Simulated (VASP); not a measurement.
Set up this calculation in VASP 6.6.1, as the native input.

```yaml
Task: band structure
Functional: PBE
Dispersion: D3(BJ)
Potentials_or_basis: VASP PAW PBE potentials, release 64 (Pt, Se)
Cutoff: 520 eV
k_mesh: 12 × 12 × 1
Occupations: gaussian, width 0.03 eV
Spin: spin-orbit coupling, no magnetisation
Dipole_correction: yes
Further_INCAR_settings: ALGO = Normal; EDIFF = 1e-06; NBANDS = 37
```

The structure of PtSe2 lies in POSCAR:

```
PtSe2                                   
1.0
    3.5855193899      0.0000000000      0.0000000000
   -1.7927596949      3.1051508771      0.0000000000
    0.0000000000      0.0000000000     21.1145639800
  Pt              Se            
     1     2
Direct
     0.0000000000000000    0.0000000000000000    0.5000000000000000
     0.3333333300000021    0.6666666699999979    0.5706010946721113
     0.3333333300000021    0.6666666699999979    0.4293989053278885
```

The cell was built by a generator and needn't be a form met in nature.

The input as run:

INCAR

```
SYSTEM = PtSe2
ALGO = Normal
DIPOL = 0.5 0.5 0.500
EDIFF = 1E-6
ENCUT = 520
GGA = PE
GGA_COMPAT = .False.
IDIPOL = 3
ISIF = 2
ISMEAR = 0
IVDW = 12
LASPH = .True.
LCHARG = .False.
LDIPOL = .True.
LMAXMIX = 4
LNONCOLLINEAR = .True.
LORBIT = 11
LREAL = .False.
LSORBIT = .True.
LVACPOTAV = .True.
LVHAR = .True.
LWAVE = .False.
MAGMOM = 0 0 0 0 0 0 0 0 0
NBANDS = 37
NELM = 80
PREC = Accurate
SIGMA = 0.03
```

KPOINTS

```
k-points
0
Gamma
  12 12 1
  0 0 0
```

KPOINTS_OPT

```
explicit points
67
Reciprocal
 0.0000000000  0.0000000000  0.0000000000 1
 0.0357142900  0.0000000000  0.0000000000 1
 0.0714285700  0.0000000000  0.0000000000 1
 0.1071428600  0.0000000000  0.0000000000 1
 0.1428571400  0.0000000000  0.0000000000 1
 0.1785714300  0.0000000000  0.0000000000 1
 0.2142857100  0.0000000000  0.0000000000 1
 0.2500000000  0.0000000000  0.0000000000 1
 0.2857142900  0.0000000000  0.0000000000 1
 0.3214285700  0.0000000000  0.0000000000 1
 0.3571428600  0.0000000000  0.0000000000 1
 0.3928571400  0.0000000000  0.0000000000 1
 0.4285714300  0.0000000000  0.0000000000 1
 0.4642857100  0.0000000000  0.0000000000 1
 0.5000000000  0.0000000000  0.0000000000 1
 0.4791666700  0.0416666700  0.0000000000 1
 0.4583333300  0.0833333300  0.0000000000 1
 0.4375000000  0.1250000000  0.0000000000 1
 0.4166666700  0.1666666700  0.0000000000 1
 0.3958333300  0.2083333300  0.0000000000 1
 0.3750000000  0.2500000000  0.0000000000 1
 0.3541666700  0.2916666700  0.0000000000 1
 0.3333333300  0.3333333300  0.0000000000 1
 0.3137254900  0.3137254900  0.0000000000 1
 0.2941176500  0.2941176500  0.0000000000 1
 0.2745098000  0.2745098000  0.0000000000 1
 0.2549019600  0.2549019600  0.0000000000 1
 0.2352941200  0.2352941200  0.0000000000 1
 0.2156862700  0.2156862700  0.0000000000 1
 0.1960784300  0.1960784300  0.0000000000 1
 0.1764705900  0.1764705900  0.0000000000 1
 0.1568627500  0.1568627500  0.0000000000 1
 0.1372549000  0.1372549000  0.0000000000 1
 0.1176470600  0.1176470600  0.0000000000 1
 0.0980392200  0.0980392200  0.0000000000 1
 0.0784313700  0.0784313700  0.0000000000 1
 0.0588235300  0.0588235300  0.0000000000 1
 0.0392156900  0.0392156900  0.0000000000 1
 0.0196078400  0.0196078400  0.0000000000 1
 0.0000000000  0.0000000000  0.0000000000 1
 0.0000000000  0.0000000000  0.0000000000 1
 0.0063360000 -0.0031680000  0.0000000000 1
-0.0063360000  0.0031680000  0.0000000000 1
 0.0184800100 -0.0092400100  0.0000000000 1
-0.0184800100  0.0092400100  0.0000000000 1
 0.0000000000  0.0054871400  0.0000000000 1
 0.0000000000 -0.0054871400  0.0000000000 1
 0.0000000000  0.0160041600  0.0000000000 1
 0.0000000000 -0.0160041600  0.0000000000 1
 0.5000000000  0.0000000000  0.0000000000 1
 0.5063360000 -0.0031680000  0.0000000000 1
 0.4936640000  0.0031680000  0.0000000000 1
 0.5184800100 -0.0092400100  0.0000000000 1
 0.4815199900  0.0092400100  0.0000000000 1
 0.5000000000  0.0054871400  0.0000000000 1
 0.5000000000 -0.0054871400  0.0000000000 1
 0.5000000000  0.0160041600  0.0000000000 1
 0.5000000000 -0.0160041600  0.0000000000 1
 0.3333333300  0.3333333300  0.0000000000 1
 0.3396693300  0.3301653300  0.0000000000 1
 0.3269973300  0.3365013300  0.0000000000 1
 0.3518133400  0.3240933200  0.0000000000 1
 0.3148533200  0.3425733400  0.0000000000 1
 0.3333333300  0.3388204700  0.0000000000 1
 0.3333333300  0.3278461900  0.0000000000 1
 0.3333333300  0.3493374900  0.0000000000 1
 0.3333333300  0.3173291700  0.0000000000 1
```

Potentials or basis: VASP PAW PBE potentials, release 64 (Pt, Se).

The run is started by

```bash
$ cat potpaw_PBE.64/Pt/POTCAR potpaw_PBE.64/Se/POTCAR > POTCAR
$ mpirun -np 1 vasp_ncl > vasp.out
```

Results of the run:

| Item | Value |
| --- | --- |
| Largest force | 0.085 eV/Å |
| Valence electrons inside the program's atomic spheres | Pt 9.31; Se 3.73 |
| Dispersion energy per atom | -0.309 eV |
| Work function of the upper face | 4.67 eV |
| Work function of the lower face | 4.67 eV |

Wall time 21 min on 1 thread of Intel(R) Xeon(R) Platinum 8488C (Sapphire Rapids), on a shared host, peak memory 1.1 GiB.
